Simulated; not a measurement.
## Phonon dispersion of In₂GaAs₃

Level of theory: DFT PBE, scalar-relativistic, plane waves, PAW. Cutoff 420 eV, 12×12×4 k-points (Γ-centred), Fermi-Dirac smearing of 0.15 eV. No spin polarisation. Phonons by linear response, acoustic sum rule imposed.

The cell, relaxed at this level:
```
CELL_PARAMETERS angstrom
4.27412 0.00000 0.00000
-2.13706 3.70150 0.00000
0.00000 0.00000 10.49108
ATOMIC_POSITIONS crystal
In 0.33333 0.66667 0.00536
In 0.66667 0.33333 0.66012
Ga 0.00000 0.00000 0.33301
As 0.33333 0.66667 0.75114
As 0.66667 0.33333 0.40466
As 0.00000 0.00000 0.09572
```

The cell was found from a structure generator's guess, not taken from experiment. In a metal, frequencies and elastic constants depend on the k mesh and the smearing, soft modes and shear constants most. The q mesh is coarse, so values between its points are rough.

Force constants from linear response on a 2×2×1 q mesh.

Q: Is the structure dynamically stable on this mesh?

A: Yes, on this mesh: no mode is imaginary. Between the mesh points the interpolation dips to 7i cm⁻¹.

Q: Give the frequencies (cm⁻¹; i marks imaginary ones) at the irreducible q points, in fractions of the reciprocal vectors.

A:
| q | star | frequencies |
| --- | --- | --- |
| 0.000 0.000 0.000 | 1 | 0 0 0 40 40 48 48 122 133 205 206 206 207 208 208 211 211 234 |
| 0.000 -0.500 0.000 | 3 | 46 47 53 64 71 74 132 151 176 178 192 193 196 208 209 212 217 229 |

Timing: the PBE phonon run behind this needed 24 min of wall time on 4 threads of Arm Neoverse V1, with a peak memory of 3.8 GiB. Launch command: `dft run input.yaml --threads 4 --pin off --max-ram 8192MiB --backend cpu --events-out ev --progress --plain --runs-dir out`. The host was shared, so the time is rough. The program was a development build.
